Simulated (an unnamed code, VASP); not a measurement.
**GaN in VASP and in the unnamed code**

```
Ga N
1.0
     3.17890    0.00000    0.00000
    -1.58945    2.75301    0.00000
     0.00000    0.00000   23.80000
Ga N
1 1
Direct
  0.33333 0.66667 0.29412
  0.66667 0.33333 0.29412
```

Alike in both runs: functional PBEsol; dispersion D3(BJ); k mesh 12 × 12 × 1; occupations gaussian, width 0.03 eV; no spin polarisation.

The unnamed code relaxed the structure, and its values are those at the end. VASP's run is a single point on that final structure, the one shown.

|  | VASP | unnamed code |
| --- | --- | --- |
| version | VASP 6.6.1 | unnamed code |
| potentials or method | VASP PAW PBE potentials, release 64 (Ga_d, N) | scalar-relativistic, plane waves, PAW |
| plane-wave cutoff (eV) | 520 | 420 |
| valence electrons in the cell | 18 | 18 |

|  | VASP | unnamed code | unnamed code less VASP |
| --- | --- | --- | --- |
| gap on the k mesh at the Fermi level (eV) | 2.36 | 2.35 | -0.008 |
| least direct gap on the mesh (eV) | 2.60 | 2.59 | -0.015 |

With one functional, cell and mesh, what is left measures potentials, basis and numerics. The unnamed code warned: «slab_cell_height_set».

 PBEsol gaps usually lie below the measured ones, often by a third to a half.

Time and hardware:

- unnamed code: 5.7 s of wall time on 2 threads of an AMD EPYC 9R45 (Zen 5), started by `dft run input.yaml --threads 2 --pin off --max-ram 5120MiB --backend cpu --events-out ev --progress --plain --runs-dir out`.

Each run was timed once on a shared host, so it is rough. The unnamed code's time covers its whole relaxation, of 5 steps. The unnamed code was a development build. These times show the scale of the cost.
